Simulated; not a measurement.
Level of theory: DFT PBE, scalar-relativistic, plane waves, PAW. Plane waves to 420 eV, a 14×14×14 mesh through Γ for the 3-atom cell and 0.10 eV Gaussian smearing; no spin polarisation.

Energies over the elements count from the elements' standard structures at the same level, with no fitted energy shifts.

Q: Propose a candidate for a cubic metal made of Ge and Pd, with a formation energy near −0.44 eV/atom and a density near 9.35 g/cm³, in a cell of 3 atoms.

A: GePd2, space group Fm-3m (No. 225). Ge is surrounded by 8 Pd at 2.54 Å; Pd is surrounded by 4 Ge at 2.54 Å and 6 Pd at 2.94 Å.

```cif
data_structure
_symmetry_space_group_name_H-M 'Fm-3m'
_symmetry_Int_Tables_number 225
_cell_length_a 5.8748
_cell_length_b 5.8748
_cell_length_c 5.8748
_cell_angle_alpha 90.000
_cell_angle_beta 90.000
_cell_angle_gamma 90.000
_cell_volume 202.76
loop_
_atom_site_label
_atom_site_type_symbol
_atom_site_symmetry_multiplicity
_atom_site_Wyckoff_symbol
_atom_site_fract_x
_atom_site_fract_y
_atom_site_fract_z
_atom_site_occupancy
Ge1 Ge 4 a 0.00000 0.00000 0.00000 1
Pd1 Pd 8 c 0.25000 0.75000 0.75000 1
```

The volume per atom is 16.90 Å³ and the density is 9.35 g/cm³. The formation energy is −0.44 eV/atom and the gap on the 14×14×14 mesh of the 3-atom cell is 0 eV (a metal).

It was reached by relaxing an invented guess, and it needn't be the stable form of this composition. Other answers may fit too; this one was computed.

Symmetry constrained the relaxation, so the result can be a saddle point.

Wall time of the runs with 3 atoms in the input, where recorded: PBE single point (2 runs), 3.5 to 11 s each; PBE cell relaxation (2 runs), 17 to 39 s each. They ran on one thread of Intel Xeon at 2.5 GHz (Skylake/Cascade Lake). The times give a sense of scale, and aren't a controlled comparison. The hosts were shared, so the times are rough. The program was a development build.
